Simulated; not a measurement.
# Competing defect configurations in spinel ZnAl2O4, charge 0

Calculated with an electronic-structure code (density functional theory, PAW, plane waves); no spin–orbit coupling unless a column names it. Supercell Zn8Al15O31Si, charge 0, a = 8.091 Å, b = 8.091 Å, c = 8.091 Å, α = 90.00°, β = 90.00°, γ = 90.00°, the single k point (¼, ¼, ¼). All starts hold the same atoms, so total energies compare directly. Each was relaxed with PBEsol in a fixed cell.

Starts (places in fractions of the cell):
- start 1: Si started on an Al site and an O vacancy, 1.92 Å apart at the start at (0.500, 0.500, 0.500; 0.486, 0.486, 0.264)
- start 2: Si started on an Al site and an O vacancy, 3.31 Å apart at the start at (0.500, 0.500, 0.500; 0.264, 0.264, 0.264)
- start 3: Si started on an Al site and an O vacancy, 3.57 Å apart at the start at (0.500, 0.500, 0.500; 0.736, 0.236, 0.236)
- start 4: Si started on an Al site and an O vacancy, 5.88 Å apart at the start at (0.500, 0.500, 0.500; 0.736, 0.014, 0.014)

Problem. Which start is likely to end lowest, and by about how much?

Solution. PBEsol: start 1, by 0.05 eV over the next.

```tsv
start	PBEsol energy above the lowest (eV)	moment (μB, PBEsol)	nearest atoms at the end (Å)
start 1	0.00	1.0	O 1.81, O 1.86, O 1.86, O 1.86
start 2	0.28	1.0	O 1.82, O 1.82, O 1.82, O 1.83
start 3	0.05	1.0	O 1.80, O 1.82, O 1.82, O 1.82
start 4	0.10	1.0	O 1.81, O 1.82, O 1.82, O 1.82
```

 By PBEsol the Boltzmann weight of the second against the lowest is about 0.5 at 1000 K, before site counts and vibrations. By PBEsol, against the pair started farthest apart (start 4), the nearest (start 1) lies 0.10 eV lower; the far pair isn't yet free of its partner and images.

Nearest atoms count from the first placed atom, else from the first vacant site. Each end is a point of small forces, not tested as a minimum, and a lower structure may exist that no start reached.

Cost: 5 timed runs behind this (inputs of 55 atoms) needed 42 s to 4.8 min of wall time each (median 70 s), on 8 threads of Arm Neoverse V1 or Arm Neoverse V2. Launch command: `dft run in.yaml --threads 8 --pin off --max-ram 13300MiB --runs-dir r --events-out ev --progress --plain`. The hosts were shared, so the times are rough. The program was a development build.
